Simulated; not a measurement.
# Squeezing and shearing random alloy of the tetragonal HfO2 with Si on Hf sites line, x = 0.125 (96 atoms), part 2 of 3

How stiff is random alloy of the tetragonal HfO2 with Si on Hf sites line, x = 0.125 (96 atoms), and how do its levels respond to strain?

Kohn-Sham DFT, PBEsol, PAW (set soft_2), plane waves.

The cell: 28 Hf, 64 O and 4 Si. The Brillouin zone is sampled at Γ only. Spin–orbit coupling is left out.

So far. Step 2 (Single point at the start): The r.m.s. force at the start is 0.75 eV/Å. Step 3 (Cell and atoms relaxed): The relaxation converged after 23 steps, with a largest force component of 0.037 eV/Å.

### Step 4. Single point at the relaxed geometry

The electronic structure is read at the final geometry, in a run of its own.

input.yaml reads:

```yaml
crystal:
  lattice:
    - [10.04768, 0.02367, -0.05374]
    - [0.02367, 10.04579, -0.26702]
    - [-0.05536, -0.27507, 10.43677]
  atoms:
    - { symbol: Hf, position: [0.22614, 0.3524, 0.14261] }
    - { symbol: Hf, position: [0.24568, 0.10951, 0.36233] }
    - { symbol: O, position: [0.08555, 0.98255, 0.03547] }
    - { symbol: O, position: [0.13955, 0.95713, 0.27382] }
    - { symbol: O, position: [0.41054, 0.04396, 0.45576] }
    - { symbol: O, position: [0.3636, 0.00819, 0.21139] }
    [... 84 atom lines left out ...]
    - { symbol: Hf, position: [0.47299, 0.63769, 0.60988] }
    - { symbol: Hf, position: [0.50333, 0.88238, 0.87876] }
    - { symbol: O, position: [0.88749, 0.72432, 0.53838] }
    - { symbol: O, position: [0.84117, 0.77705, 0.79811] }
    - { symbol: O, position: [0.62853, 0.76207, 0.97884] }
    - { symbol: O, position: [0.60693, 0.72519, 0.73543] }
kpoints:
  mp_grid: { grid: [1, 1, 1] }
hamiltonian:
  xc: pbesol
scf:
  occupations: { method: fixed }
output:
  forces: true
  stress: true
  populations: true
  dos:
    method: { smearing: { sigma: 0.1 } }
    de: 0.1
    projected: { site_lists: { Hf: [Hf], O: [O], Si: [Si] } }
  eigenvalues: true
  write_density: true
  write_potential: true
  volumetric_format: npy
```

Run with:

```
$ dft run input.yaml --threads 4 --pin off --max-ram 8192MiB --backend cpu --events-out ev --progress --plain --runs-dir out
```

Numbers of over 12 decimals in the logs are rounded to 6 here.

Log:

```text
[...]
Crystal: 96 atoms, lattice volume = 1052.682 Å³
Basis set: ecut = 420 eV, 20565 PW (Γ), exchange–correlation on 144×144×144 points (8 copies of the dense FFT grid, shifted against one another)
Bands: 677, of which v1, the nominal top of the filled ones, is band 564 counted from 1 (563 counted from 0)
Symmetry: 1 space group operations
[...]
k-points: 1
[...]
SCF iter   1: F=—  HF=-475286.981888 eV  |F-HF|=—  |Δ(HF+E_count)|=         —  Δρ=1.77e-2  dr2=2.72e0  ethr=1.77e-3  ⟨swp⟩=4.0  Hψ=1943  notcnv=0  defer=110
[...]
SCF iter  10: F=-475286.296731 eV  HF=-475286.296731 eV  |F-HF|=3.32e-9  |Δ(HF+E_count)|=   7.83e-8  Δρ=2.03e-6  dr2=5.04e-8  ethr=8.87e-12  ⟨swp⟩=15.0  Hψ=5948  notcnv=0
SCF 1 converged in 10 iterations: F = -475286.296731 eV  dr2 = 5.04e-8
[...]
SCF converged after 10 iterations
Free energy (F): -475286.296731 eV
[...]
Internal energy: -475286.296731 eV  (E = F + TS)
E sigma→0 (E₀):  -475286.296731 eV
Fermi energy:    13.773504 eV
[...]
--- Forces (eV/Å), atoms counted from 1 ---
  atom   1  Hf     0.01092726     0.01739379    -0.01146729
  atom   2  Hf     0.01215979    -0.00124818     0.01662884
  atom   3  O      0.00319849     0.00191242     0.00182312
  atom   4  O      0.02000439     0.02071194    -0.01109550
  atom   5  O     -0.01085474     0.00305826    -0.00646505
  atom   6  O     -0.02462214    -0.00069942    -0.00032733
  atom   7  Hf    -0.01060228    -0.01290009    -0.00742291
  atom   8  Hf    -0.01618901     0.00917701    -0.00206074
  atom   9  O     -0.00535454    -0.00398595    -0.00039527
  atom  10  O     -0.01143958    -0.00763679    -0.00214152
  atom  11  O      0.00975476    -0.00770857    -0.00401944
  atom  12  O      0.00336305    -0.00505812     0.01627019
  atom  13  Hf    -0.00492825     0.02092035     0.00658354
  atom  14  Hf    -0.00228992    -0.00024340     0.00222975
[...]
atom  95  O      0.00246855     0.00179252    -0.00554749
  atom  96  O     -0.01116971    -0.00097058    -0.00280399
  max |Σ_I F_I| component: 6.23e-5 eV/Å
--- Stress (GPa, compression-positive) ---
        0.020362       0.010774      -0.014319
        0.010774      -0.010739      -0.032581
       -0.014319      -0.032581      -0.005019
  P = ⅓ Tr σ = 0.0015 GPa (0.015 kbar)
--- Band table (eV) ---
[...]
--- Löwdin populations: 96 sites ---
  site symbol       q [e]
     0     Hf     24.6199
     1     Hf     24.5951
     2      O      6.6181
[...]
95      O      6.6454
  spilling = 0.003160 (of n_electrons = 1128.000000)
```

Run time: 47 s. Hardware: 4 threads of Arm Neoverse V1, shared host; peak memory 2 GiB.

The run gave:

```yaml
free_energy: -475286.2967 eV
free_energy_per_atom: -4950.8989 eV/atom
scf_cycles: 10
pressure: 0.001535 GPa
r_m_s_force_component: 0.0084 eV/Å
longest_force: 0.04247 eV/Å
fermi_energy: 13.77 eV
spacing_of_highest_filled_and_lowest_empty_level: 4.333 eV
spilling_of_the_projection: 0.00316
```

Löwdin charges by element and coordination (they lack the spilled electrons, 0.037 e an atom on average):

```tsv
element	coordination	atoms	mean charge (e)	spread	least	most
Hf	all	28	1.39	0.0251	1.33	1.43
Hf	6	1	1.37	0	1.37	1.37
Hf	7	17	1.39	0.0245	1.33	1.43
Hf	8	10	1.41	0.0203	1.36	1.43
O	all	64	-0.654	0.0371	-0.726	-0.578
O	3	33	-0.648	0.0421	-0.726	-0.578
O	4	31	-0.660	0.0299	-0.723	-0.616
Si	all	4	1.60	0.022	1.57	1.62
Si	4	2	1.62	0.0029	1.62	1.62
Si	5	2	1.58	0.012	1.57	1.59
```

Density of states as counts of states in windows of 1 eV (from the Fermi level), total and the larger projections:

```tsv
from (eV)	to (eV)	total	O p	Hf d	Hf f
-14	-11	0.0	0.0	0.0	0.0
-11	-10	234.8	0.9	0.1	233.4
-10	-9	157.2	0.7	0.1	156.2
-9	-8	0.0	0.0	0.0	0.0
-8	-7	1.8	1.1	0.1	0.0
-7	-6	6.2	3.9	0.5	0.1
-6	-5	21.1	14.5	3.9	0.1
-5	-4	63.7	45.5	13.5	0.2
-4	-3	67.8	51.3	11.7	0.3
-3	-2	68.2	56.4	8.0	0.3
-2	-1	78.3	68.2	6.9	0.4
-1	0	73.6	68.1	3.5	0.3
0	1	3.1	3.0	0.1	0.0
1	4	0.0	0.0	0.0	0.0
4	5	22.4	2.4	17.8	0.0
```

With fixed occupations the program's Fermi level is the highest filled level; weight inside the gap is the broadening of levels at its edges.

Between -26 and -14 eV lie 128 more states.

The stored curve holds about 904 of the 1128 electrons; the rest, give or take the few that broadening carries across the Fermi level, lie in deeper levels below its range.

The levels nearest the highest filled one (over half full), pooled over k-points and spins:

```tsv
level less the highest filled one (eV)	occupation
-0.164	2
-0.132	2
-0.110	2
-0.082	2
-0.0165	2
0	2
4.33	0
4.39	0
4.49	0
4.59	0
4.64	0
4.70	0
```

Electrostatic potential energy in the ac plane at fractional y = 0.618, with atoms of Hf and Si within 0.2 Å of it. With pseudopotentials it is smooth inside the atoms' cores, unlike the true potential.

Values in eV, 13 rows by 16 columns, each cell a mean:
```
 18  19  16   1 -12  -2  14  17  17  17   9 -10 -11   7   8  14
 20  19  11 -17 -23 -20   9  18  19  16  -2 -24 -24  -4  16  19
 19  19  16   2 -10   1  14  18  18  18  11  -5  -5  10  18  19
  7  16  19  17  16  16  13   7  10  16  18  16  17  17  13   4
-22   9  18  19  18  14  -6 -22 -17   8  18  19  19  17  -1 -26
 -6  14  19  19  18  14  -5 -21 -16   9  18  19  19  18   8 -12
 17  19  19  16  16  16  14   9  11  17  18  14  12  16  17  16
 19  18   9  -8 -10   8  17  18  18  18  10 -13 -18  -2  15  18
 19  16  -2 -23 -24  -4  15  18  19  18   7 -21 -24  -8  14  19
 19  18  11  -6  -6  10  16  14  13  16  15   6   2  11  15  19
  3  15  18  17  17  17   8 -14 -17   2  16  18  18  17  10   1
-25   7  19  20  19  17   2 -23 -23  -5  15  19  20  18   2 -26
 -4  14  19  17  15  16  13   2   0  11  15  15  16  17  10  -7
```
Columns run along a (10.0 Å; values clipped at the 3rd and 97th percentile), rows up along c (10.4 Å). Atoms in or near the plane, at fractional coordinates: Hf at (0.24, 0.34), Si at (0.99, 0.10), Hf at (0.27, 0.88), Si at (0.98, 0.63), Hf at (0.76, 0.36), Hf at (0.50, 0.12), Hf at (0.74, 0.88), Hf at (0.47, 0.61).

Valence density in the ac plane at fractional y = 0.618, with atoms of Hf and Si within 0.2 Å of it. It is the smooth field of the valence electrons, not physical close to the nuclei.

Values in e/Å³, 13 rows by 16 columns, each cell a mean:
```
 0  0  0  1  4  1  0  0  0  0  0  4  4  1  1  1
 0  0  0  6 23  7  0  0  0  0  1 16 18  2  0  0
 0  0  0  1  3  1  0  0  0  0  0  2  2  0  0  0
 0  0  0  0  0  0  0  0  0  0  0  0  0  0  0  0
 0  0  0  0  0  0  2 13  7  0  0  0  0  0  0  0
 0  0  0  0  0  0  2 12  6  0  0  0  0  0  0  0
 0  0  0  0  0  0  0  0  0  0  0  0  0  0  0  0
 0  0  0  3  4  1  0  0  0  0  0  4  9  1  0  0
 0  0  1 16 18  1  0  0  0  0  0  9 16  3  0  0
 0  0  0  2  3  0  0  0  0  0  0  1  1  1  1  0
 0  0  0  0  0  0  1  5  7  1  0  0  0  0  1  0
 0  0  0  0  0  0  1 13 18  2  0  0  0  0  0  0
 0  0  0  0  0  0  0  1  1  0  1  0  0  0  0  0
```
Columns run along a (10.0 Å), rows up along c (10.4 Å). Atoms in or near the plane, at fractional coordinates: Hf at (0.24, 0.34), Si at (0.99, 0.10), Hf at (0.27, 0.88), Si at (0.98, 0.63), Hf at (0.76, 0.36), Hf at (0.50, 0.12), Hf at (0.74, 0.88), Hf at (0.47, 0.61).

Filled and empty levels are parted by 4.33 eV at Γ alone; the mesh holds the band edges only if they fold onto it, so the gap at this level can be narrower or closed. Mean Löwdin charges: Hf +1.39, O -0.65, Si +1.60 e (they miss 0.32 % of the electrons, so they add up to more than the cell's charge). The largest share in the top eV of filled states is O p (94 % of the projected weight), and in the lowest eV of empty states Hf d (83 % of the projected weight).

### Step 5. Volume -3 %

The relaxed cell is scaled evenly and the atoms are relaxed again; the stress at the end gives one point of P(V).

input.yaml, the sections that differ from step 4:

```yaml
crystal:
  lattice:
    - [9.94618, 0.02343, -0.0532]
    - [0.02343, 9.94431, -0.26432]
    - [-0.0548, -0.27229, 10.33134]
  atoms:
    [... the 96 atom lines of step 4 ...]
output:
  forces: true
  eigenvalues: true
  stress: true
relax:
  f_tol: 0.05
  max_steps: 70
# kpoints, hamiltonian, scf: as in step 4
```

Log:

```text
Warning: output.stress: scf.convergence.dr2_threshold = 1e-7 eV (the SCF's general default) is looser than the 9.6e-9 eV advised for a printed stress (1e-10 eV for each atom of the cell: 96). What an SCF threshold leaves in a stress goes as its square root, and in the free energy as the threshold itself, and one threshold admits the most on a small cell: [...]
[...]
Crystal: 96 atoms, lattice volume = 1021.101 Å³
Basis set: ecut = 420 eV, 19997 PW (Γ), exchange–correlation on 144×144×144 points (8 copies of the dense FFT grid, shifted against one another)
Bands: 677, of which v1, the nominal top of the filled ones, is band 564 counted from 1 (563 counted from 0)
Symmetry: 1 space group operations
[...]
k-points: 1
[...]
SCF iter   1: F=—  HF=-475286.195499 eV  |F-HF|=—  |Δ(HF+E_count)|=         —  Δρ=1.78e-2  dr2=2.63e0  ethr=1.77e-3  ⟨swp⟩=5.0  Hψ=1945  notcnv=0  defer=111
[...]
SCF iter   6: F=—  HF=-475285.521870 eV  |F-HF|=—  |Δ(HF+E_count)|=   5.02e-5  Δρ=8.56e-5  dr2=6.83e-5  ethr=2.74e-8  ⟨swp⟩=2.0  Hψ=1240  notcnv=0  defer=111
SCF iter   7: F=-475285.521856 eV  HF=-475285.521857 eV  |F-HF|=1.39e-6  |Δ(HF+E_count)|=   1.26e-5  Δρ=2.68e-5  dr2=8.25e-6  ethr=5.54e-9  ⟨swp⟩=12.0  Hψ=3131  notcnv=0
SCF 1 converged in 7 iterations: F = -475285.521856 eV  dr2 = 8.25e-6
[...]
relax step   1: F+E_penalty+E_count = -475285.52185590 eV  Δ(F+E_penalty+E_count) = +0.000e0 eV  max|allowed force component| = 2.879e-1 eV/Å  Δτ_max = 0.0000 Å  (7 SCF iters, dr2 threshold 6.25e-5 eV, accepted)
[...]
relax step   2: F+E_penalty+E_count = -475285.62380726 eV  Δ(F+E_penalty+E_count) = -1.020e-1 eV  max|allowed force component| = 1.837e-1 eV/Å  Δτ_max = 0.0372 Å  (6 SCF iters, dr2 threshold 5.18e-6 eV, accepted)
[...]
relax step   3: F+E_penalty+E_count = -475285.66815640 eV  Δ(F+E_penalty+E_count) = -4.435e-2 eV  max|allowed force component| = 1.694e-1 eV/Å  Δτ_max = 0.0302 Å  (8 SCF iters, accepted)
relax step   4: F+E_penalty+E_count = -475285.67748234 eV  Δ(F+E_penalty+E_count) = -9.326e-3 eV  max|allowed force component| = 3.530e-1 eV/Å  Δτ_max = 0.0808 Å  (7 SCF iters, dr2 threshold 1.17e-5 eV, accepted)
relax step   5: F+E_penalty+E_count = -475285.70696803 eV  Δ(F+E_penalty+E_count) = -2.949e-2 eV  max|allowed force component| = 6.444e-2 eV/Å  Δτ_max = 0.0501 Å  (5 SCF iters, dr2 threshold 1.00e-4 eV, accepted)
[...]
relax step   6: F+E_penalty+E_count = -475285.70949063 eV  Δ(F+E_penalty+E_count) = -2.523e-3 eV  max|allowed force component| = 1.486e-2 eV/Å  Δτ_max = 0.0102 Å  (7 SCF iters, accepted)
SCF converged after 7 iterations
Free energy (F): -475285.709491 eV
[...]
Internal energy: -475285.709491 eV  (E = F + TS)
E sigma→0 (E₀):  -475285.709491 eV
Fermi energy:    14.370150 eV
[...]
Σ components = -475285.709491   (vs F -475285.709491, Δ=0.00e0)
--- Forces (eV/Å), atoms counted from 1 ---
  atom   1  Hf     0.00405268     0.01485604    -0.00067144
  atom   2  Hf    -0.00210077    -0.00049680     0.00006570
  atom   3  O     -0.00428563     0.00165554    -0.00225799
  atom   4  O      0.00262406     0.00382396     0.00389084
[...]
atom  96  O     -0.00431953     0.00166563     0.00376703
  max |Σ_I F_I| component: 2.00e-4 eV/Å
--- Stress (GPa, compression-positive) ---
        6.759351       0.038278       0.595642
        0.038278       6.834984       0.587990
        0.595642       0.587990       5.288091
  P = ⅓ Tr σ = 6.2941 GPa (62.941 kbar)
--- Band table (eV) ---
[...]
--- Relaxed structure (6 steps of the walk, 6 accepted, 0 SCFs on fresh bases) ---
  F+E_penalty+E_count = -475285.70949063 eV   max|allowed force component| = 1.486e-2 eV/Å
  atoms:
    - { symbol: Hf, position: [0.230733, 0.352727, 0.141490] }
    - { symbol: Hf, position: [0.246152, 0.110019, 0.364253] }
    - { symbol: O, position: [0.086300, 0.985209, 0.034007] }
    - { symbol: O, position: [0.138040, 0.960157, 0.272662] }
[...]
- { symbol: O, position: [0.605075, 0.725332, 0.736063] }
```

It took 2.9 min on 4 threads; peak memory 2 GiB.

The program notes that the SCF threshold is loose for the stress.

The relaxation converged after 6 steps, 0.188 eV below its start, with a largest force component of 0.015 eV/Å.

Volume -3 %: the energy stands 0.587 eV above that of the reference, at a pressure of 6.29 GPa.

### Step 6. Volume +3 %

The relaxed cell is scaled to another volume.

Input and log are left out; they have the form of those shown for this kind of step.

Elapsed: 3.5 min, on 4 threads of Arm Neoverse V1, shared host; peak memory 2.1 GiB; 13 min of CPU time.

The relaxation converged after 7 steps, 0.263 eV below its start, with a largest force component of 0.022 eV/Å.

Volume +3 %: the energy stands 0.458 eV above that of the reference, at a pressure of -4.45 GPa.

### Step 7. Volume -6 %

The relaxed cell is scaled to another volume.

Input and log are left out; they have the form of those shown for this kind of step.

The job ended after 2.8 min (4 threads of Arm Neoverse V1, shared host; peak memory 1.9 GiB).

The relaxation converged after 6 steps, 0.763 eV below its start, with a largest force component of 0.024 eV/Å.

Volume -6 %: the energy stands 2.56 eV above that of the reference, at a pressure of 13.8 GPa.

### Step 8. Volume +6 %

The relaxed cell is scaled to another volume.

Input and log are left out; they have the form of those shown for this kind of step.

Elapsed: 3.6 min, on 4 threads of Arm Neoverse V1, shared host; peak memory 2.1 GiB; 14 min of CPU time.

The relaxation converged after 7 steps, 0.911 eV below its start, with a largest force component of 0.024 eV/Å.

Volume +6 %: the energy stands 1.79 eV above that of the reference, at a pressure of -9.10 GPa.

### Step 9. Volume -10 %

The relaxed cell is scaled to another volume.

Input and log are left out; they have the form of those shown for this kind of step.

The job ended after 3.9 min (4 threads of Arm Neoverse V1, shared host; peak memory 1.9 GiB).

The relaxation converged after 9 steps, 2.26 eV below its start, with a largest force component of 0.026 eV/Å.

Volume -10 %: the energy stands 7.69 eV above that of the reference, at a pressure of 25.7 GPa.

### Step 10. Stretched by 1 % along x

The relaxed cell is strained along x alone, which gives the stiffness along x and its coupling to y and z.

input.yaml, the sections that differ from step 5:

```yaml
crystal:
  lattice:
    - [10.14816, 0.02367, -0.05374]
    - [0.02391, 10.04579, -0.26702]
    - [-0.05591, -0.27507, 10.43677]
  atoms:
    [... the 96 atom lines of step 4 ...]
# kpoints, hamiltonian, scf, output, relax: as in step 5
```

Log:

```text
[...]
Crystal: 96 atoms, lattice volume = 1063.209 Å³
Basis set: ecut = 420 eV, 20757 PW (Γ), exchange–correlation on 144×144×144 points (8 copies of the dense FFT grid, shifted against one another)
Bands: 677, of which v1, the nominal top of the filled ones, is band 564 counted from 1 (563 counted from 0)
Symmetry: 1 space group operations
[...]
k-points: 1
[...]
SCF iter   1: F=—  HF=-475286.834765 eV  |F-HF|=—  |Δ(HF+E_count)|=         —  Δρ=1.77e-2  dr2=2.75e0  ethr=1.77e-3  ⟨swp⟩=4.0  Hψ=1943  notcnv=0  defer=109
[...]
SCF iter   6: F=—  HF=-475286.145983 eV  |F-HF|=—  |Δ(HF+E_count)|=   9.14e-6  Δρ=8.59e-5  dr2=7.80e-5  ethr=4.84e-8  ⟨swp⟩=2.0  Hψ=1133  notcnv=0  defer=111
SCF iter   7: F=-475286.145967 eV  HF=-475286.145969 eV  |F-HF|=1.40e-6  |Δ(HF+E_count)|=   1.44e-5  Δρ=2.63e-5  dr2=8.70e-6  ethr=5.54e-9  ⟨swp⟩=12.0  Hψ=2989  notcnv=0
SCF 1 converged in 7 iterations: F = -475286.145967 eV  dr2 = 8.70e-6
[...]
relax step   1: F+E_penalty+E_count = -475286.14596716 eV  Δ(F+E_penalty+E_count) = +0.000e0 eV  max|allowed force component| = 1.374e-1 eV/Å  Δτ_max = 0.0000 Å  (7 SCF iters, dr2 threshold 6.25e-5 eV, accepted)
[...]
relax step   2: F+E_penalty+E_count = -475286.16290526 eV  Δ(F+E_penalty+E_count) = -1.694e-2 eV  max|allowed force component| = 8.938e-2 eV/Å  Δτ_max = 0.0194 Å  (8 SCF iters, accepted)
[...]
relax step   3: F+E_penalty+E_count = -475286.17004931 eV  Δ(F+E_penalty+E_count) = -7.144e-3 eV  max|allowed force component| = 7.534e-2 eV/Å  Δτ_max = 0.0107 Å  (7 SCF iters, accepted)
relax step   4: F+E_penalty+E_count = -475286.17222654 eV  Δ(F+E_penalty+E_count) = -2.177e-3 eV  max|allowed force component| = 1.994e-1 eV/Å  Δτ_max = 0.0914 Å  (9 SCF iters, accepted)
relax step   5: F+E_penalty+E_count = -475286.18170747 eV  Δ(F+E_penalty+E_count) = -9.481e-3 eV  max|allowed force component| = 8.318e-2 eV/Å  Δτ_max = 0.0368 Å  (5 SCF iters, dr2 threshold 2.82e-5 eV, accepted)
[...]
relax step   6: F+E_penalty+E_count = -475286.18397817 eV  Δ(F+E_penalty+E_count) = -2.271e-3 eV  max|allowed force component| = 1.737e-2 eV/Å  Δτ_max = 0.0182 Å  (7 SCF iters, accepted)
SCF converged after 7 iterations
Free energy (F): -475286.183978 eV
[...]
Internal energy: -475286.183978 eV  (E = F + TS)
E sigma→0 (E₀):  -475286.183978 eV
Fermi energy:    13.621775 eV
[...]
Σ components = -475286.183978   (vs F -475286.183978, Δ=0.00e0)
--- Forces (eV/Å), atoms counted from 1 ---
  atom   1  Hf     0.00948885    -0.00688542    -0.00337181
  atom   2  Hf     0.01496606    -0.00319565    -0.00240878
  atom   3  O     -0.00593591     0.01074469     0.00190048
  atom   4  O     -0.00610542    -0.00464123     0.00460587
[...]
atom  96  O     -0.00267395    -0.00661280    -0.00192986
  max |Σ_I F_I| component: 1.44e-4 eV/Å
--- Stress (GPa, compression-positive) ---
       -3.326598       0.008367      -0.215730
        0.008367      -1.248250      -0.404610
       -0.215730      -0.404610      -0.836310
  P = ⅓ Tr σ = -1.8037 GPa (-18.037 kbar)
--- Band table (eV) ---
[...]
--- Relaxed structure (6 steps of the walk, 6 accepted, 0 SCFs on fresh bases) ---
  F+E_penalty+E_count = -475286.18397817 eV   max|allowed force component| = 1.737e-2 eV/Å
  atoms:
    - { symbol: Hf, position: [0.223705, 0.353317, 0.143118] }
    - { symbol: Hf, position: [0.246378, 0.110099, 0.362311] }
    - { symbol: O, position: [0.086032, 0.981954, 0.035892] }
    - { symbol: O, position: [0.141745, 0.956536, 0.274403] }
[...]
- { symbol: O, position: [0.607315, 0.723821, 0.736627] }
```

Run time: 3 min. Hardware: 4 threads; peak memory 2 GiB.

The relaxation converged after 6 steps, 0.0380 eV below its start, with a largest force component of 0.017 eV/Å.

Stretched by 1 % along x: the energy stands 0.113 eV above that of the reference, at a pressure of -1.80 GPa.

[end of part 2 of 3]

[Logs are printed without paths, hosts, clocks, repeated set-up lines and the standing remarks that a program may print on its own settings, such as how far it seeks lower states.]

[Hosts, paths, dates, database ids (printed as entryN), source tags and the programs' standing remarks are cut or masked in the printed files.]
